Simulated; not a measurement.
**One structure, 5 elements: TiSi3, CoSi3, Si3Ni, CuSi3, Si3As**

Plane-wave DFT with scalar-relativistic PAW potentials, cutoff 420 eV, Γ-centred meshes chosen by cell and gap, Gaussian smearing with energies taken to zero width. Every cell was relaxed (cell and atoms) in a run of its own, within the symmetry of its start. Functional: PBE.

All members share space group Fm-3m and the same sites; only the element on one set of sites changes (Ti, Co, Ni, Cu, As). Members needn't be the stable form of their composition. Energies over the elements, where given, are against the elements' standard states in the same functional (H₂, N₂, O₂ and halogens uncorrected, Hg as a solid). The first member:

Space group Fm-3m (No. 225). a = 6.235 Å, b = 6.235 Å, c = 6.235 Å, α = 90.00°, β = 90.00°, γ = 90.00°
| atom | site | symmetry | x | y | z |
| --- | --- | --- | --- | --- | --- |
| Ti | 4a | m-3m | 0.0000 | 0.0000 | 0.0000 |
| Si | 4b | m-3m | 0.5000 | 0.0000 | 0.0000 |
| Si | 8c | -43m | 0.2500 | 0.7500 | 0.7500 |

| compound | V (Å³/atom) | a (Å) | energy over elements (eV/atom) |
| --- | --- | --- | --- |
| TiSi3 | 15.15 | 6.235 | 0.306 |
| Si3Ni | 13.32 | 5.974 | 0.291 |
| CuSi3 | 14.20 | 6.102 | 0.458 |
| Si3As | 15.87 | 6.333 | 0.561 |

Task: Predict the member with Co.

Result: V (Å³/atom) 12.81, a (Å) 5.896, energy over elements (eV/atom) 0.283. Interpolating linearly in position along the row between Ti and Ni would give 13.63 Å³/atom (6.4 % too large), with 0.293 eV/atom over the elements. Over the whole series the volume has no steady trend along the row (least for Co); all are metallic on the mesh; none is bound against its elements in this structure, and Co comes closest, though by under 10 meV/atom, near what separate runs resolve. A least volume inside the transition series is what filling first bonding and then antibonding d states gives.

Spin polarisation was left out for Si3Ni (a zero moment there is imposed), and a magnetic state may lie lower.

Time and hardware: 11 timed runs behind this took 1.4 s to 3.8 min of wall time each (median 17 s), on 1 to 4 threads of various Arm Neoverse and Intel Xeon processors (where recorded). Launch command of the longest: `dft run input.yaml --threads 1 --pin off --max-ram 2560MiB --backend cpu --events-out ev --progress --plain --runs-dir out`. Some hosts were shared, so the times are rough. The program was a development build.
